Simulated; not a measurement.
In$_{2}$GaBi, relaxation

Input:

```yaml
crystal:
  lattice:
    - [4.427611, 4.418238, 0.0]
    - [4.427611, -4.418238, 0.0]
    - [4.262613, 0.0, -5.37423]
  atoms:
    - { symbol: In, position: [0.998, 0.68, 0.773] }
    - { symbol: In, position: [0.68, 0.998, 0.273] }
    - { symbol: Ga, position: [0.6173, 0.3747, 0.989] }
    - { symbol: Ga, position: [0.3747, 0.6173, 0.489] }
    - { symbol: In, position: [0.511, 0.275, 0.713] }
    - { symbol: In, position: [0.275, 0.511, 0.213] }
    - { symbol: Bi, position: [0.0947, 0.9053, 0.0] }
    - { symbol: Bi, position: [0.9053, 0.0947, 0.5] }
  symmetry: { tolerance: 0.0003 }
kpoints:
  mp_grid: { grid: [4, 4, 4], shift: [0, 0, 0] }
magnetization:
  spin_polarized: false
scf:
  occupations: { method: methfessel_paxton, width: 0.0468 }
  lower_state_search: "off"
hamiltonian:
  pseudopotentials: { kind: paw }
  xc: pbe
basis:
  ecutwfc: 420
  fft_grid_basis: typed
relax:
  max_steps: 80
  cell: { p_target: 5.0 }
  f_tol: 0.03
output:
  forces: true
  stress: true
  eigenvalues: true
  bader: true
  populations: true
  elf: true
  write_potential: true
  volumetric_format: npy
  dos:
    e_range: [-12, 8]
    de: 0.05
    projected: { site_lists: { Bi: [Bi], Ga: [Ga], In: [In] } }
checkpoint:
  read: saved_state
```

The command:

```bash
dft run input.yaml --threads 2 --pin off --max-ram 3584MiB --backend cpu --events-out ev --progress --plain --runs-dir out
```

Origin of the cell: a known structure type with other elements, at an estimated volume, so it need not be a known compound.

The saved state is a converged single point of the same cell.

Steps («new basis» is an SCF on plane waves selected anew at the same cell):

```json
{"step": "1", "ΔH (meV/atom)": "0.0", "max force component (eV/Å)": "0.821", "P (GPa)": "16.56", "volume (Å³)": "210.26", "SCF iterations": "6", "step was": "accepted"}
{"step": "2", "ΔH (meV/atom)": "-146.1", "max force component (eV/Å)": "0.355", "P (GPa)": "6.48", "volume (Å³)": "238.31", "SCF iterations": "8", "step was": "accepted"}
{"step": "3", "ΔH (meV/atom)": "-168.3", "max force component (eV/Å)": "0.208", "P (GPa)": "5.39", "volume (Å³)": "239.70", "SCF iterations": "7", "step was": "accepted"}
{"step": "4", "ΔH (meV/atom)": "-209.3", "max force component (eV/Å)": "0.399", "P (GPa)": "4.07", "volume (Å³)": "237.67", "SCF iterations": "8", "step was": "accepted"}
{"step": "5", "ΔH (meV/atom)": "-257.1", "max force component (eV/Å)": "0.508", "P (GPa)": "3.46", "volume (Å³)": "231.99", "SCF iterations": "8", "step was": "accepted"}
{"step": "6", "ΔH (meV/atom)": "-309.0", "max force component (eV/Å)": "0.751", "P (GPa)": "4.17", "volume (Å³)": "221.85", "SCF iterations": "8", "step was": "accepted"}
{"step": "7", "ΔH (meV/atom)": "-347.1", "max force component (eV/Å)": "0.520", "P (GPa)": "5.24", "volume (Å³)": "213.34", "SCF iterations": "7", "step was": "accepted"}
{"step": "8", "ΔH (meV/atom)": "-382.0", "max force component (eV/Å)": "0.445", "P (GPa)": "5.25", "volume (Å³)": "209.65", "SCF iterations": "8", "step was": "accepted"}
{"step": "9", "ΔH (meV/atom)": "-416.2", "max force component (eV/Å)": "0.320", "P (GPa)": "4.79", "volume (Å³)": "207.79", "SCF iterations": "8", "step was": "accepted"}
{"step": "10", "ΔH (meV/atom)": "-437.5", "max force component (eV/Å)": "0.191", "P (GPa)": "5.34", "volume (Å³)": "203.47", "SCF iterations": "8", "step was": "accepted"}
{"step": "11", "ΔH (meV/atom)": "-463.9", "max force component (eV/Å)": "0.175", "P (GPa)": "5.41", "volume (Å³)": "200.67", "SCF iterations": "6", "step was": "accepted"}
{"step": "12", "ΔH (meV/atom)": "-477.8", "max force component (eV/Å)": "0.241", "P (GPa)": "5.70", "volume (Å³)": "198.60", "SCF iterations": "6", "step was": "accepted"}
{"step": "13", "ΔH (meV/atom)": "-495.3", "max force component (eV/Å)": "0.178", "P (GPa)": "4.74", "volume (Å³)": "199.38", "SCF iterations": "8", "step was": "accepted"}
{"step": "14", "ΔH (meV/atom)": "-500.2", "max force component (eV/Å)": "0.085", "P (GPa)": "5.32", "volume (Å³)": "196.82", "SCF iterations": "6", "step was": "accepted"}
{"step": "15", "ΔH (meV/atom)": "-501.1", "max force component (eV/Å)": "0.046", "P (GPa)": "4.73", "volume (Å³)": "198.75", "SCF iterations": "5", "step was": "accepted"}
{"step": "16", "ΔH (meV/atom)": "-501.5", "max force component (eV/Å)": "0.036", "P (GPa)": "5.06", "volume (Å³)": "197.74", "SCF iterations": "6", "step was": "accepted"}
{"step": "17", "ΔH (meV/atom)": "-501.7", "max force component (eV/Å)": "0.020", "P (GPa)": "4.95", "volume (Å³)": "198.13", "SCF iterations": "5", "step was": "accepted"}
{"step": "18", "ΔH (meV/atom)": "-501.9", "max force component (eV/Å)": "0.021", "P (GPa)": "5.04", "volume (Å³)": "197.79", "SCF iterations": "6", "step was": "accepted"}
{"step": "19", "ΔH (meV/atom)": "-502.0", "max force component (eV/Å)": "0.004", "P (GPa)": "5.00", "volume (Å³)": "197.95", "SCF iterations": "5", "step was": "accepted"}
{"step": "20", "ΔH (meV/atom)": "-501.8", "max force component (eV/Å)": "0.004", "P (GPa)": "4.98", "volume (Å³)": "197.95", "SCF iterations": "7", "step was": "new basis"}
```

Before:

Space group Cc (No. 9); the run's cell has a = 6.255 Å, b = 6.255 Å, c = 6.859 Å, α = 63.90°, β = 63.90°, γ = 89.88°. Shortest distances: Ga–In 2.43 Å, Bi–In 2.69 Å.

After:

Space group Cc (No. 9); the run's cell has a = 6.519 Å, b = 6.519 Å, c = 6.453 Å, α = 62.15°, β = 62.15°, γ = 94.70°. Shortest distances: Ga–In 2.93 Å, Bi–Ga 2.97 Å, Bi–In 3.21 Å, In–In 3.23 Å, Bi–Bi 3.23 Å, Ga–Ga 3.23 Å.

```
CELL_PARAMETERS angstrom
4.41567 4.79454 -0.08691
4.41567 -4.79454 -0.08691
4.35661 0.00000 -4.76067
ATOMIC_POSITIONS crystal
In 0.07813 0.53925 0.85815
In 0.53925 0.07813 0.35815
Ga 0.56674 0.55429 0.90735
Ga 0.55429 0.56674 0.40735
In 0.56495 0.12250 0.82546
In 0.12250 0.56495 0.32546
Bi 0.01854 0.01160 0.88404
Bi 0.01160 0.01854 0.38404
```

* Enthalpy lowered by: 501.8 meV/atom
* Volume change: -5.86 %
* Final pressure: 4.98 GPa
* Relaxation steps listed: 20
* Gap on the mesh: none (metal)

Caveats: no spin-orbit coupling, though heavy elements are present; the k mesh is coarse if the cell is a metal; the relaxation held the start's symmetry, so the end may be a saddle point.

The run took 7 min on 2 threads of Arm Neoverse V2, on a shared host, peak memory 0.66 GiB, from a saved density.
